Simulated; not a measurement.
The polar optical mode of BaO at -1.3 GPa, worked through

These are results of DFT LDA, scalar-relativistic, plane waves, PAW, not measurements. Plane waves to 420 eV; Γ-centred k mesh 8×8×8; fixed occupations. No spin polarisation. Phonons by linear response, acoustic sum rule imposed.

The cell is fixed (symmetry leaves no force on the atoms) and stands under -1.3 GPa:
Space group F-43m (No. 216). a = 5.842 Å, b = 5.842 Å, c = 5.842 Å, α = 90.00°, β = 90.00°, γ = 90.00°
```csv
atom,site,symmetry,x,y,z
Ba,4a,-43m,0.0000,0.0000,0.0000
O,4d,-43m,0.2500,0.2500,0.7500
```

The cell is the ideal cubic zincblende prototype; this isn't the usual structure of the compound. Spin–orbit coupling is left out, which matters for heavy elements.

Linear response gives ν_TO = 274.3 cm⁻¹, Born charges ±2.436 e (positive on Ba) and ε∞ = 3.929. The primitive cell holds 49.856 Å³, and the masses are 137.327 and 15.999 amu.

**Question.** Find ν_LO and the static dielectric constant.

**Answer.** The long-wave field adds a restoring force: ω_LO² − ω_TO² = Z*²e²/(ε_vac ε∞ μV). In these units ν_LO² − ν_TO² = 4.92064×10⁷ Z*²/(μ V ε∞) cm⁻², with μ = m₁m₂/(m₁ + m₂) = 14.330 amu: 104047 cm⁻². So ν_LO = √(274.3² + 104047) = 423.4 cm⁻¹, and the run gives 423.4. Lyddane–Sachs–Teller then gives ε0 = ε∞ (ν_LO/ν_TO)² = 9.36, against 9.36 in the run (it forms both from the same three quantities, so the match checks the arithmetic only). Between ν_TO and ν_LO the dielectric function is negative and an undamped crystal reflects fully: a reststrahlen band from 23.6 to 36.5 μm.

**Question.** What do the Clausius–Mossotti polarisability and the Szigeti charge come to?

**Answer.** With the Lorentz local field, α = (3V/4π)(ε∞ − 1)/(ε∞ + 2) = 5.88 Å³ for the pair, and e_S = 3Z*/(ε∞ + 2) = 1.23 e. The Born charge includes the electrons' response to the dipole's own local field, and e_S takes that enhancement out. The Lorentz field assumes point-like polarisable ions, a fair picture at this small ε∞.

**Question.** How strongly does a slow electron couple to the LO mode?

**Answer.** For one isotropic parabolic band, Fröhlich's constant is α_F = (1/ε∞ − 1/ε0) √(m* Ry/ħω_LO), with Ry = 13.606 eV, ħω_LO = 52.5 meV and m* in free-electron masses: α_F = 0.1477 × 16.10 × √m* = 2.38 √m*. The band mass isn't part of this run; for m* = 0.1, 0.3 and 1 it gives 0.75, 1.30, 2.38. In weak coupling the polaron lies α_F ħω_LO below the band edge (68 meV at m* = 0.3) with a mass m*(1 + α_F/6); past α_F of about 5 or 6 that expansion fails. A semilocal functional's ε∞ tends to be too large, which taken alone lowers α_F.

Cost: 1 run of about 0.3 core-minutes, on Intel Xeon 6975P-C (Granite Rapids) (shared hosts).